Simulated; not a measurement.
## Calculated ⁹³Nb NMR of the central transition for LiNbO2 at a changed volume

Cell: a refined structure from the COD, relaxed with PBE at fixed cell and then changed (volume scaled by 1.02, ions relaxed).

Space group P6_3/mmc (No. 194); a = 2.9403, c = 10.5283 Å, γ = 120.00°.

| site | Wyckoff | site symmetry | x | y | z |
| --- | --- | --- | --- | --- | --- |
| Li | 2a | -3m. | 0.0000 | 0.0000 | 0.0000 |
| Nb | 2d | -6m2 | 0.3333 | 0.6667 | 0.7500 |
| O | 4f | 3m. | 0.3333 | 0.6667 | 0.1242 |

One atom of each set is listed.

Computed with an electronic-structure code: DFT, PBE, plane waves and PAW, scalar-relativistic, collinear spin, 420 eV cutoff, Γ-centred 12×12×3 k-points, Fermi–Dirac smearing 0.02 eV. Start moments as typed (μB): 2 on each Nb, none on the rest.

⁹³Nb has I = 9/2 and Q = -320.0 mb (Pyykkö 2018); at 35.2 T its Larmor frequency is ν₀ = 367.9 MHz (from the bare nuclear moment; shielding lowers the observed one by a per cent or two). Only the quadrupole interaction is simulated: positions count from each site's isotropic chemical shift, and J coupling is left out, as are shift anisotropy and dipolar coupling, which fast spinning averages.

Q: What does the ⁹³Nb spectrum (fast magic-angle spinning) show for each site?

A: 

```tsv
site	first shell	C_Q (MHz)	η	P_Q (MHz)	δ_QIS (ppm)	breadth (kHz)
Nb	6 O at 2.15 Å	-34.1	0.00	34.1	-11.9	9.41
```

δ_QIS = −(ν_Q²/30ν₀²)[I(I+1) − 3/4](1 + η²/3) × 10⁶ ppm with ν_Q = 3|C_Q|/[2I(2I−1)]; it falls as 1/B₀² in ppm, and the breadth as 1/B₀ in kHz.

An axis of threefold or higher order runs through Nb, so V_zz lies along it and η is zero.

Without spin–orbit coupling (the program notes it for Nb) the gradients can shift by some per cent, and by up to a factor of two, as the program warns. The start moments die out, and the run ends without spin.

Timing: the run behind this (8 atoms in its input) took 21 s on one thread of Intel Xeon Platinum 8488C (Sapphire Rapids), with a peak memory of 0.59 GiB. Launch command: `dft run input.yaml --threads 1 --pin off --max-ram 3072MiB --backend cpu --events-out ev --progress --plain --runs-dir out`. The host was shared with other jobs. The program was a development build.
